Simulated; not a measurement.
# Calculated with an electronic-structure code: BaGaGeH, single run

Run with:

```bash
dft run input.yaml --threads 1 --pin off --max-ram 2560MiB --backend cpu --events-out ev --progress --plain --runs-dir out
```

The input file (plane waves):

```yaml
crystal:
  lattice:
    - [4.374389, 0.0, 0.0]
    - [-2.187194, 3.788336, 0.0]
    - [0.0, 0.0, 5.148333]
  atoms:
    - { symbol: Ba, position: [0.0, 0.0, 0.0] }
    - { symbol: H, position: [0.6667, 0.3333, 0.9056] }
    - { symbol: Ge, position: [0.3333, 0.6667, 0.4402] }
    - { symbol: Ga, position: [0.6667, 0.3333, 0.5585] }
  symmetry: { tolerance: 0.0003 }
kpoints:
  mp_grid: { grid: [1, 1, 1], shift: [0, 0, 0] }
magnetization:
  spin_polarized: false
scf:
  occupations: { method: fermi_dirac }
  max_iter: 50
hamiltonian:
  pseudopotentials: { kind: paw }
  xc: pbe
basis:
  ecutwfc: 420
output:
  forces: true
  stress: true
  eigenvalues: true
```

Origin of the cell: a known structure type with other elements, at an estimated volume, so it need not be a known compound.

The smearing width isn't typed, so it takes its default of 0.1 eV.

Output (shortened):

```
Warning: the atoms were moved onto the symmetric positions of the space group found under crystal.symmetry.tolerance 3.0e-4 (fractional; no operation is sought that the atoms, as they stand i […]
Pseudopotentials: kind: paw
Pseudopotential: Ba, paw, valence charge 10, recommended cutoff 420 eV (normal), Ba.paw
Pseudopotential: H, paw, valence charge 1, recommended cutoff 420 eV (normal), H.paw
Pseudopotential: Ge, paw, valence charge 14, recommended cutoff 420 eV (normal), Ge.paw
Pseudopotential: Ga, paw, valence charge 13, recommended cutoff 420 eV (normal), Ga.paw
Functional definition: PBE
  exchange = pbe_x(kappa = kappa, mu = beta*pi^2/3)
  correlation = pbe_c(beta = beta)
Crystal: 4 atoms, lattice volume = 85.316 Å³
Basis set: ecut = 420 eV, 1691 PW (Γ), exchange–correlation on 60×60×72 points (8 copies of the dense FFT grid, shifted against one another)
Bands: 23, of which v1, the nominal top of the filled ones, is band 19 counted from 1 (18 counted from 0)
[… 11 lines left out …]
Initial density: superposition of atomic densities (neutral atoms: chi_scale 0, normalization atom), corrected by the library's trained network
Functional: x = pbe(κ = 0.804, μ = 0.219515), c = pbe(β = 0.066725)
SCF iter   1: F=—  HF=-14038.552675 eV  Δρ=2.89e-2  dr2=1.48e0
SCF iter   2: F=—  HF=-14038.264251 eV  Δρ=1.73e-2  dr2=3.82e-1
SCF iter   3: F=—  HF=-14038.226112 eV  Δρ=3.79e-3  dr2=2.50e-2
SCF iter   4: F=—  HF=-14038.233133 eV  Δρ=1.23e-3  dr2=1.86e-3
[… 2 lines left out …]
SCF iter   7: F=—  HF=-14038.234062 eV  Δρ=8.39e-5  dr2=8.39e-6
SCF iter   8: F=—  HF=-14038.234066 eV  Δρ=2.91e-5  dr2=6.42e-7
SCF iter   9: F=—  HF=-14038.234066 eV  Δρ=1.19e-5  dr2=1.13e-7
SCF iter  10: F=-14038.234067 eV  HF=-14038.234067 eV  Δρ=3.74e-6  dr2=1.45e-8
SCF 1 converged in 10 iterations: F = -14038.234067 eV  dr2 = 1.45e-8
SCF converged after 10 iterations
Free energy (F): -14038.234067 eV
Harris-Foulkes:  -14038.234067 eV  (|F-HF|=1.08e-8)
Internal energy: -14038.187394 eV  (E = F + TS)
E sigma→0 (E₀):  -14038.210730 eV
Entropy (-TS):   -0.046673 eV (-11.668 meV/atom)
[… 16 lines left out …]
--- Forces (eV/Å), atoms counted from 1 ---
  atom   1  Ba     0.000000    -0.000000     1.173594
  atom   2  H      0.000000    -0.000000     0.856682
  atom   3  Ge    -0.000000     0.000000    -4.174308
  atom   4  Ga     0.000000    -0.000000     2.144061
  max |Σ_I F_I| component: 2.85e-5 eV/Å
--- Stress (GPa, compression-positive) ---
       20.479907      -0.000000       0.000000
       -0.000000      20.479907      -0.000000
        0.000000      -0.000000      -2.788865
  P = ⅓ Tr σ = 12.7236 GPa (127.236 kbar)
```

Q: Why shouldn't this run be trusted?

A: It holds one k-point for a small cell: `kpoints.mp_grid.grid` typed as [1, 1, 1]. Self-consistency was reached. Its numbers aren't properties of the system.

The run took 1.1 s on 1 thread of Arm Neoverse V1 (shared host), peak memory 0.3 GiB, from the program's own first density.
